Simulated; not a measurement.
TaTi3N4: stable or not

It was reached by relaxing an invented guess, and it needn't be the stable form of this composition.

Computed with DFT PBE, scalar-relativistic, plane waves, PAW. Plane waves to 420 eV, a 10×10×10 mesh through Γ for the 8-atom cell and 0.10 eV Gaussian smearing; no spin polarisation.

```xyz
8
Lattice="4.2966 0.0000 0.0000 0.0000 4.2966 0.0000 0.0000 0.0000 4.2966" Properties=species:S:1:pos:R:3 pbc="T T T"
Ti    0.0000    0.0000    2.1483
Ti    2.1483    0.0000    0.0000
Ti    0.0000    2.1483    0.0000
Ta    2.1483    2.1483    2.1483
N     2.1483    2.1483    0.0000
N     0.0000    2.1483    2.1483
N     2.1483    0.0000    2.1483
N     0.0000    0.0000    0.0000
```

Energies over the elements count from the elements' standard structures at the same level (N₂ as a molecule), with no fitted energy shifts.

Q: These tests were run: energy against the elements; phonons at Γ; elastic tensor. What do they show?

A:

```csv
test,result
energy against the elements,−1.52 eV/atom
phonons at Γ,lowest optical mode 160 cm⁻¹
elastic tensor,least eigenvalue 141 GPa
```

It fails none of these tests. Other phases of the system weren't compared here, so this isn't yet thermodynamic stability. Phonons away from Γ weren't computed.

Spin–orbit coupling, which can matter for Ta, is left out. The run for the phonons used a 10×10×10 k mesh and Fermi–Dirac smearing of 0.15 eV. The run for the elastic tensor used a 10×10×10 k mesh and Fermi–Dirac smearing of 0.15 eV.

Wall times, where recorded: PBE single point (8 atoms), 5.3 s; PBE cell relaxation (2 runs, 8 atoms), 20 to 31 s each; PBE elastic-constant run (8 atoms), 72 s; PBE phonon run, 9.9 min. They ran on one thread of Intel Xeon 6975P-C (Granite Rapids). Each time covers all that its run computed. The hosts were shared, so the times are rough. The program was a development build.
